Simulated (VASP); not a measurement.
# VASP 6.6.1 run: MgTe

INCAR

```
NELM = 98
LREAL = .FALSE.
NBANDS = 28
EDIFF = 1E-7
NSW = 0
IBRION = -1
ISIF = 2
SIGMA = 0.02
LCHARG = .FALSE.
LWAVE = .FALSE.
LASPH = .TRUE.
METAGGA = TPSS
ISMEAR = -1
PREC = Accurate
ENCUT = 520
```

KPOINTS

```
KPOINTS created by Atomic Simulation Environment
0
Gamma
8 8 8
0 0 0
```

POSCAR

```
Mg Te
 1.0000000000000000
     0.0000000000000000    3.0200353429000000    2.9497061547999999
     3.0200353429000000    0.0000000000000000    2.9497061547999999
     3.0200353429000000    3.0200353429000000    0.0000000000000000
 Mg  Te
   1   1
Cartesian
  0.0000000000000000  0.0000000000000000  0.0000000000000000
  3.0200353428999995  3.0200353428999995  2.9497061547999999
```

The recommended PBE PAW datasets give the neutral cell 8 valence electrons.

Command

```
mpirun -np 1 vasp_std
```

OSZICAR

```
N       E                     dE             d eps       ncg     rms          rms(c)
DAV:   1     0.121996641980E+02    0.12200E+02   -0.27798E+03  3320   0.233E+02
DAV:   2    -0.166054911722E+02   -0.28805E+02   -0.27034E+02  4240   0.609E+01
DAV:   3    -0.181504081450E+02   -0.15449E+01   -0.15328E+01  4460   0.128E+01
DAV:   4    -0.181730518884E+02   -0.22644E-01   -0.22633E-01  4304   0.170E+00
DAV:   5    -0.181735279243E+02   -0.47604E-03   -0.47601E-03  4272   0.260E-01    0.320E+00
DAV:   6    -0.183094539587E+02   -0.13593E+00   -0.23693E+00  3316   0.657E+00    0.239E+00
DAV:   7    -0.182409829660E+02    0.68471E-01   -0.23316E-01  4120   0.108E+00    0.649E-01
DAV:   8    -0.182458922536E+02   -0.49093E-02   -0.18697E-02  3920   0.416E-01    0.392E-01
DAV:   9    -0.182430387852E+02    0.28535E-02   -0.22847E-02  3676   0.263E-01    0.286E-01
DAV:  10    -0.182422253625E+02    0.81342E-03   -0.18619E-03  3636   0.102E-01    0.207E-01
DAV:  11    -0.182422999555E+02   -0.74593E-04   -0.50491E-05  3872   0.191E-02    0.331E-01
DAV:  12    -0.182421423080E+02    0.15765E-03   -0.35379E-04  3612   0.335E-02    0.387E-02
DAV:  13    -0.182421477538E+02   -0.54458E-05   -0.19539E-05  4156   0.107E-02    0.489E-02
DAV:  14    -0.182421485707E+02   -0.81692E-06   -0.22179E-07  3712   0.142E-03    0.342E-02
DAV:  15    -0.182421505746E+02   -0.20039E-05   -0.34355E-07  3744   0.206E-03    0.305E-03
DAV:  16    -0.182421503844E+02    0.19023E-06   -0.15672E-08  2860   0.365E-04    0.115E-03
DAV:  17    -0.182421503459E+02    0.38462E-07   -0.12941E-08  2052   0.241E-04
   1 F= -.18242150E+02 E0= -.18242150E+02  d E =-.385482E-08
```

From OUTCAR

```
k-points           NKPTS =     59   k-points in BZ     NKDIM =     59   number of bands    NBANDS=     28

   NELECT =       8.0000    total number of electrons

   dimension x,y,z NGX =    32 NGY =   32 NGZ =   32
   dimension x,y,z NGXF=    64 NGYF=   64 NGZF=   64

  energy-cutoff  :      520.00
  volume of cell :       53.81
      direct lattice vectors                 reciprocal lattice vectors
     0.000000000  3.020035343  2.949706155    -0.165560976  0.165560976  0.169508410
     3.020035343  0.000000000  2.949706155     0.165560976 -0.165560976  0.169508410
     3.020035343  3.020035343  0.000000000     0.165560976  0.165560976 -0.169508410

 k-points in reciprocal lattice and weights: KPOINTS created by Atomic Simulation Env
   0.00000000  0.00000000  0.00000000       0.002
   0.12500000  0.00000000  0.00000000       0.016
   0.25000000  0.00000000  0.00000000       0.016
   0.37500000  0.00000000  0.00000000       0.016
   0.50000000  0.00000000  0.00000000       0.008
   0.12500000  0.12500000  0.00000000       0.004
   0.25000000  0.12500000  0.00000000       0.016
   0.37500000  0.12500000  0.00000000       0.016
   ...

 E-fermi :   4.6092

 k-point     1 :       0.0000    0.0000    0.0000
  band No.  band energies     occupation
      1      -7.1363      2.00000
      2       4.1841      2.00000
      3       4.3253      2.00000
      4       4.3253      2.00000
      5       6.6666      0.00000
      6      10.4227      0.00000
      7      10.4227      0.00000
      8      10.6036      0.00000
      9      12.5685      0.00000
     10      12.6143      0.00000
     11      12.6143      0.00000
     12      12.8225      0.00000
     13      12.8700      0.00000
     14      13.2200      0.00000
     15      18.1199      0.00000
     16      26.1203      0.00000
     17      26.6763      0.00000
     18      26.6763      0.00000
     19      27.1993      0.00000
     20      27.1993      0.00000
     21      27.6082      0.00000
     22      29.5930      0.00000
     23      29.5930      0.00000
     24      29.7164      0.00000
     25      30.0228      0.00000
     26      30.1450      0.00000
     27      32.2838      0.00000
     28      32.7787      0.00000

 k-point     2 :       0.1250    0.0000    0.0000
  band No.  band energies     occupation
      1      -7.0094      2.00000
      2       3.1088      2.00000
      3       4.1630      2.00000
      4       4.2226      2.00000
      5       7.5216      0.00000
      6      10.2217      0.00000
      7      10.5392      0.00000
      8      10.7161      0.00000
      9      11.3562      0.00000
     10      11.5197      0.00000
     11      12.4225      0.00000
     12      14.1243      0.00000
     13      14.5147      0.00000
     14      14.9288      0.00000
     15      18.8947      0.00000
     16      24.0646      0.00000
     17      24.4759      0.00000
     18      25.1971      0.00000
     19      27.4496      0.00000
     20      27.8187      0.00000
     21      28.1055      0.00000
     22      29.2654      0.00000
     23      29.4680      0.00000
     24      30.3209      0.00000
     25      31.0150      0.00000
     26      31.4273      0.00000
     27      32.3217      0.00000
     28      32.5779      0.00000

 ...

  Total       -0.3826642     -0.3826642      0.1503450      0.0000000      0.0000000      0.0000000
  in kB      -11.3945094    -11.3945094      4.4767904      0.0000000      0.0000000      0.0000000
  external PRESSURE =      -6.1040761 kB  Pullay stress =       0.0000000 kB

 POSITION                                       TOTAL-FORCE (eV/Angst)
 -----------------------------------------------------------------------------------
      0.00000      0.00000      0.00000        -0.000000      0.000000     -0.000000
      3.02004      3.02004      2.94971         0.000000     -0.000000      0.000000
 -----------------------------------------------------------------------------------
    total drift:                               -0.000000     -0.000000      0.000000

  FREE ENERGIE OF THE ION-ELECTRON SYSTEM (eV)
  ---------------------------------------------------
  free  energy   TOTEN  =       -18.2421503459 eV

  energy  without entropy=      -18.2421503421  energy(sigma->0) =      -18.24215034
```

It converged. Results: gap between bands v and c on the k mesh 0.55 eV; least direct gap on the k mesh 2.34 eV; pressure -0.6 GPa. Band v is the last that the valence electrons fill when counted band by band, and c is the next.

On sound settings PBE gives a gap of 0.30 eV on its mesh and a pressure of -0.4 GPa for the intended cell.

The run took about 3.3 min on one core of a shared host (Intel Xeon Platinum 8488C) and held 0.22 GiB at most.
